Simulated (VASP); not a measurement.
# KI (Fm-3m) in VASP: relaxation of the atoms with r2SCAN

Aim: the relaxation of the atoms of KI with r2SCAN.

All numbers are computed with VASP 6.6.1; they aren't measurements. Logs are shortened: lines on timing, memory, paths and dates and some standing lists are left out, and cuts for length are marked.

**The experiment to reproduce.**

From a printed reference work, monograph, for a bulk crystal of KI: band gap 6.32 eV.

The results are compared with them further down.

### Step 1. The cell of the first run

It takes space group Fm-3m (No. 225, cubic). Conventional cell: a = 7.232 Å, b = 7.232 Å, c = 7.232 Å, α = 90.00°, β = 90.00°, γ = 90.00°. K (site symmetry m-3m) has 6 I at 3.62 Å within 4.8 Å. I (site symmetry m-3m) has 6 K at 3.62 Å within 4.8 Å.

### Step 2. Relaxation of the atoms, r2SCAN

POSCAR

```
KI
1.0
    0.0000000000      3.6157517600      3.6157517600
    3.6157517600      0.0000000000      3.6157517600
    3.6157517600      3.6157517600      0.0000000000
K I
1 1
Direct
    0.0000000000      0.0000000000      0.0000000000
    0.5000000000      0.5000000000      0.5000000000
```

INCAR.step1

```
PREC = Accurate
ENCUT = 520
ISMEAR = -1
SIGMA = 0.02
LREAL = False
LASPH = True
NELM = 100
GGA = PE
ALGO = Normal
EDIFF = 1E-4
LWAVE = True
LCHARG = False
```

INCAR.step2

```
PREC = Accurate
ENCUT = 520
EDIFF = 1E-6
ISMEAR = -1
SIGMA = 0.02
LREAL = False
LASPH = True
NELM = 100
ALGO = Normal
ISIF = 2
LWAVE = False
LCHARG = False
METAGGA = R2SCAN
LMIXTAU = True
IBRION = 2
NSW = 50
EDIFFG = -0.01
ISTART = 1
```

KPOINTS

```
regular mesh
0
Gamma
  8 8 8
```

Potentials or basis: VASP PAW PBE potentials, release 64 (K_sv, I).

The run is started by

```sh
> cat potpaw_PBE.64/K_sv/POTCAR potpaw_PBE.64/I/POTCAR > POTCAR
> cp INCAR.step1 INCAR
> mpirun -np 1 vasp_std > vasp.out
> cp INCAR.step2 INCAR
> mpirun -np 1 vasp_std > vasp.out
```

OUTCAR:

```text
PREC = Accurate
   ENCUT = 520
   EDIFF = 1E-6
   ISMEAR = -1
   LREAL = False
   LASPH = True
   NELM = 100
   ISIF = 2
   METAGGA = R2SCAN
   IBRION = 2
   NSW = 50
   EDIFFG = -0.01
   ISTART = 1

 ion  position               nearest neighbor table
   1  0.000  0.000  0.000-   2 3.62   2 3.62   2 3.62   2 3.62   2 3.62   2 3.62
   2  0.500  0.500  0.500-   1 3.62   1 3.62   1 3.62   1 3.62   1 3.62   1 3.62

  LATTYP: Found a face centered cubic cell.
 ALAT       =     7.2315035200

  Lattice vectors:

 A1 = (   0.0000000000,   3.6157517600,   3.6157517600)
 A2 = (   3.6157517600,   0.0000000000,   3.6157517600)
 A3 = (   3.6157517600,   3.6157517600,   0.0000000000)

Analysis of symmetry for initial positions (statically):
=====================================================================
 Subroutine PRICEL returns:
 Original cell was already a primitive cell.

 Routine SETGRP: Setting up the symmetry group for a
 face centered cubic supercell.

 Subroutine GETGRP returns: Found 48 space group operations
 (whereof 48 operations were pure point group operations)
 out of a pool of 48 trial point group operations.

The static configuration has the point symmetry O_h .

Analysis of symmetry for dynamics (positions and initial velocities):
=====================================================================
 Subroutine PRICEL returns:
 Original cell was already a primitive cell.

 Routine SETGRP: Setting up the symmetry group for a
 face centered cubic supercell.

 Subroutine GETGRP returns: Found 48 space group operations
 (whereof 48 operations were pure point group operations)
 out of a pool of 48 trial point group operations.

The dynamic configuration has the point symmetry O_h .

 Subroutine INISYM returns: Found 48 space group operations
 (whereof 48 operations are pure point group operations),
 and found     1 'primitive' translations

----------------------------------------------------------------------------------------

                                     Primitive cell

  volume of cell :      94.5422

  direct lattice vectors                    reciprocal lattice vectors
     0.000000000  3.615751760  3.615751760    -0.138283830  0.138283830  0.138283830
     3.615751760  0.000000000  3.615751760     0.138283830 -0.138283830  0.138283830
     3.615751760  3.615751760  0.000000000     0.138283830  0.138283830 -0.138283830

  length of vectors
     5.113445177  5.113445177  5.113445177     0.239514619  0.239514619  0.239514619
[... 91 lines left out ...]
   PSTRESS=    0.0 pullay stress
   NELECT =      16.0000    total number of electrons
   NUPDOWN=      -1.0000    fix difference up-down
   EMIN   =  10.00;   EMAX   =-10.00  energy-range for DOS
   EFERMI =   0.00;   METHOD = LEGACY
   ISMEAR =    -1;   SIGMA  =   0.02  broadening in eV -4-tet -1-fermi 0-gaus
   EFERMI_NEDOS =   21; number of points for ismear=-14 and -15
   IALGO  =     38    algorithm
   IMIX   =      4    mixing-type and parameters
     AMIX     =   0.40;   BMIX     =  1.00
     AMIX_MAG =   1.60;   BMIX_MAG =  1.00
  volume/ion in A,a.u.               =      47.27       319.00
  Fermi-wavevector in a.u.,A,eV,Ry     =   0.905537  1.711217 11.156741  0.819997
  Thomas-Fermi vector in A             =   2.029117
   LORBIT       =      0    0 simple, 1 ext, 2 COOP (PROOUT), +10 PAW based schemes
   METAGGA = R2SCAN    functional components
   LHFCALC =     F    Hartree Fock is set to
   AEXX    =    0.0000 exact exchange contribution
   IVDW    =     0    specifies the selected vdW correction
   LEPSILON=     F    determine dielectric tensor
   LRPA    =     F    only Hartree local field effects (RPA)
 conjugate gradient relaxation of ions
 non-spin polarized calculation
  energy-cutoff  :      520.00
  volume of cell :       94.54
 maximum number of plane-waves:      2637
 NGX is ok and might be reduce to    40

 number of electron      16.0000002 magnetization

 Free energy of the ion-electron system (eV)
  ---------------------------------------------------
  ext. energy  EPLUGINS =         0.00000000
  ---------------------------------------------------
  free energy    TOTEN  =       -33.97402464 eV

  energy without entropy =      -33.97402464  energy(sigma->0) =      -33.97402464

 E-fermi :  -0.6135     XC(G=0):  -7.2299

 val. band max:       -1.0989615608   @ k =   0.0000   0.0000   0.0000
 cond. band min:       3.3385003954   @ k =   0.0000   0.0000   0.0000
 fundamental gap:      4.4374619562
 Fermi energy:        -0.6135385442

 k-point     1 :       0.0000    0.0000    0.0000
  band No.  band energies     occupation
      1     -30.8863      2.00000
      2     -13.5927      2.00000
      3     -13.5927      2.00000
      4     -13.5926      2.00000
      5     -11.8117      2.00000
      6      -1.0990      2.00000
      7      -1.0990      2.00000
      8      -1.0990      2.00000
      9       3.3385      0.00000
     10       5.9761      0.00000
     11       5.9761      0.00000
     12       5.9761      0.00000
[... 331 lines left out ...]
 k-point    24 :      -0.3750    0.2500    0.1250
  band No.  band energies     occupation
      1     -30.8848      2.00000
      2     -13.6645      2.00000
      3     -13.6047      2.00000
      4     -13.5986      2.00000
      5     -11.6230      2.00000
      6      -2.0792      2.00000
      7      -1.5805      2.00000
      8      -1.4326      2.00000
      9       5.3671      0.00000
     10       6.2403      0.00000
     11       6.7587      0.00000
     12       7.7368      0.00000

 [... further k-points ...]

------------------------ aborting loop because EDIFF is reached ----------------------------------------

  FORCE on cell =-STRESS in cart. coord.  units (eV):
  Direction    XX          YY          ZZ          XY          YZ          ZX
  --------------------------------------------------------------------------------------
  -------------------------------------------------------------------------------------
  Total       -0.3705008     -0.3705008     -0.3705008      0.0000000      0.0000000     -0.0000000
  in kB       -6.2787604     -6.2787604     -6.2787604      0.0000000      0.0000000     -0.0000000
  external PRESSURE =      -6.2787604 kB  Pullay stress =       0.0000000 kB

 VOLUME and BASIS-vectors are now :
 -----------------------------------------------------------------------------
  energy-cutoff  :      520.00
  volume of cell :       94.54
      direct lattice vectors                 reciprocal lattice vectors
     0.000000000  3.615751760  3.615751760    -0.138283830  0.138283830  0.138283830
     3.615751760  0.000000000  3.615751760     0.138283830 -0.138283830  0.138283830
     3.615751760  3.615751760  0.000000000     0.138283830  0.138283830 -0.138283830

 POSITION                                       TOTAL-FORCE (eV/Angst)
 -----------------------------------------------------------------------------------
      0.00000      0.00000      0.00000         0.000000      0.000000      0.000000
      3.61575      3.61575      3.61575        -0.000000     -0.000000     -0.000000
 -----------------------------------------------------------------------------------
    total drift:                                0.000000     -0.000000     -0.000000

  FREE ENERGIE OF THE ION-ELECTRON SYSTEM (eV)
  ---------------------------------------------------
  free  energy   TOTEN  =       -33.9740246444 eV

  energy  without entropy=      -33.9740246444  energy(sigma->0) =      -33.97402464

 reached required accuracy - stopping structural energy minimisation
```

OUTCAR.step1:

```text
PREC = Accurate
   ENCUT = 520
   ISMEAR = -1
   LREAL = False
   LASPH = True
[... 581 lines left out ...]
      0.00000      0.00000      0.00000         0.000000      0.000000      0.000000
      3.61575      3.61575      3.61575        -0.000000     -0.000000     -0.000000
 -----------------------------------------------------------------------------------
    total drift:                                0.000000     -0.000000     -0.000000

  FREE ENERGIE OF THE ION-ELECTRON SYSTEM (eV)
  ---------------------------------------------------
  free  energy   TOTEN  =        -5.5642602341 eV

  energy  without entropy=       -5.5642602341  energy(sigma->0) =       -5.56426023
```

OSZICAR.step1:

```text
N       E                     dE             d eps       ncg     rms          rms(c)
DAV:   1     0.917453983077E+02    0.91745E+02   -0.64925E+03   696   0.112E+03
DAV:   2     0.604131859958E+00   -0.91141E+02   -0.86196E+02   812   0.247E+02
DAV:   3    -0.531932048142E+01   -0.59235E+01   -0.58993E+01   900   0.576E+01
DAV:   4    -0.565702351063E+01   -0.33770E+00   -0.33742E+00  1240   0.116E+01
DAV:   5    -0.565848781793E+01   -0.14643E-02   -0.14642E-02   888   0.921E-01    0.269E+00
DAV:   6    -0.556374518283E+01    0.94743E-01   -0.13708E-01   828   0.221E+00    0.197E+00
DAV:   7    -0.555692204750E+01    0.68231E-02   -0.13760E-01   876   0.203E+00    0.798E-01
DAV:   8    -0.556345551551E+01   -0.65335E-02   -0.14579E-02   896   0.874E-01    0.106E-01
DAV:   9    -0.556405812449E+01   -0.60261E-03   -0.12652E-03   912   0.224E-01    0.716E-02
DAV:  10    -0.556424085720E+01   -0.18273E-03   -0.19340E-04   836   0.955E-02    0.170E-02
DAV:  11    -0.556426023410E+01   -0.19377E-04   -0.31681E-05   612   0.389E-02
   1 F= -.55642602E+01 E0= -.55642602E+01  d E =-.247769E-10
```

Run time: 4.6 min. Hardware: 1 thread of Intel Xeon 8481C, shared host; peak memory 0.27 GiB.

What came out:

```
Free energy             : -33.9740 eV
Pressure after relaxing : -0.6 GPa
Band gap on the k mesh  : 4.44 eV
```

Final structure:
```
K I
1.0
     0.00000    3.61575    3.61575
     3.61575    0.00000    3.61575
     3.61575    3.61575    0.00000
K I
1 1
Direct
  0.00000 0.00000 0.00000
  0.50000 0.50000 0.50000
```

Levels at points of the mesh, in eV from the valence-band top:
```csv
k point,band 4,band 5,band 6,band 7,band 8,band 9,band 10,band 11,band 12
"(0.00, 0.00, 0.00)",-12.49,-10.71,0.00,0.00,0.00,4.44,7.08,7.08,7.08
"(0.50, 0.00, 0.00)",-12.50,-10.50,-1.17,-0.28,-0.28,5.94,8.12,8.62,8.62
"(0.50, 0.50, 0.00)",-12.51,-10.59,-0.91,-0.34,-0.34,5.48,6.33,8.76,9.08
```

Caveat: the relaxation stopped at its first step, so nothing moved; the PAW data sets were made with another functional, which shifts forces and pressure a little; spin-orbit coupling is left out, which moves the levels of the heavy elements.

### Step 3. Comparison with measurements

Step 2. Against the measured gap of KI, 6.32 eV (a printed reference work, monograph), the calculated 4.44 eV is off by -1.88 eV. Spin-orbit coupling on I is left out. The value is that of r2SCAN on a finite k mesh, which can miss the band edges, without temperature or zero-point motion.
